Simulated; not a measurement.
Guessed and relaxed cells of Rb3Sc2N3

The guess for Rb3Sc2N3 was made by a generator: random cell by space group and Wyckoff sites (P-3m1, No. 164). Its size is a rough estimate.

start.xyz

```xyz
8
Lattice="5.7850 0.0000 0.0000 -2.8925 5.0099 0.0000 0.0000 0.0000 7.3153" Properties=species:S:1:pos:R:3 pbc="T T T"
Rb    0.0000    3.3400    6.9759
Rb    2.8925    1.6700    0.3394
Rb    0.0000    0.0000    3.6576
Sc    0.0000    3.3400    3.8476
Sc    2.8925    1.6700    3.4677
N     2.8925    0.0000    3.6576
N    -1.4462    2.5050    3.6576
N     1.4462    2.5050    3.6576
```

These are results of DFT PBE, scalar-relativistic, plane waves, PAW, not measurements. Cutoff 420 eV, Gaussian smearing, Γ-centred meshes. Cell and atoms relax first on a coarse mesh, the cell is then made exact in the group found at 0.06 to 0.08 Å, and last on a converged mesh; the steps can't lower the symmetry of their start. No spin polarisation.

end.xyz

```xyz
8
Lattice="6.5633 0.0000 0.0000 -3.2817 5.6840 0.0000 0.0000 0.0000 8.4444" Properties=species:S:1:pos:R:3 pbc="T T T"
Rb    0.0000    3.7893    6.6392
Rb    3.2817    1.8947    1.8052
Rb    0.0000    0.0000    4.2222
Sc    0.0000    3.7893    3.5305
Sc    3.2817    1.8947    4.9139
N     3.2817    0.0000    4.2222
N    -1.6408    2.8420    4.2222
N     1.6408    2.8420    4.2222
```

The symmetry stays P-3m1 (No. 164). The volume per atom grows by 48.6 %, from 26.5 to 39.4 Å³. The shortest distance goes from 1.68 Å (Sc–N) to 2.02 Å (Sc–N). The end is written in a standard setting, so origin, axes and order of atoms can differ from the start's.

```json
{
  "Volume per atom": "39.38 Å³",
  "Density": "2.05 g/cm³",
  "Energy over the elements": "−0.28 eV/atom",
  "Gap on the 6×6×4 mesh of the 8-atom cell": "0 eV (a metal)"
}
```

The zero of energy is the elements' standard structures at the same level (N₂ as a molecule); no fitted shifts are applied.

The last run used Gaussian smearing of 0.10 eV. The cell is a metal run without spin, though a test with spin on the coarse mesh kept 0.6 μB a cell, so a magnetic state probably lies lower. Symmetry constrained the relaxation, so the result can be a saddle point. Another cell of the same search, in P-1, lies 0.30 eV/atom lower, so this cell isn't the stable form at this level.

Run times: 7 of the runs behind this (inputs of 8 atoms; 1 unconverged or failed) lasted 33 s to 6.3 min of wall time each (median 80 s), on one thread of Arm Neoverse N1. Among them: PBE single point (2 runs), 33 to 37 s each; PBE cell relaxation (4 runs), 34 s to 6.3 min each. Launch command: `dft run input.yaml --threads 1 --pin off --max-ram 2560MiB --backend cpu --events-out ev --progress --plain --runs-dir out`. The times give a sense of scale, and aren't a controlled comparison. The hosts were shared, so the times are rough. The program was a development build.
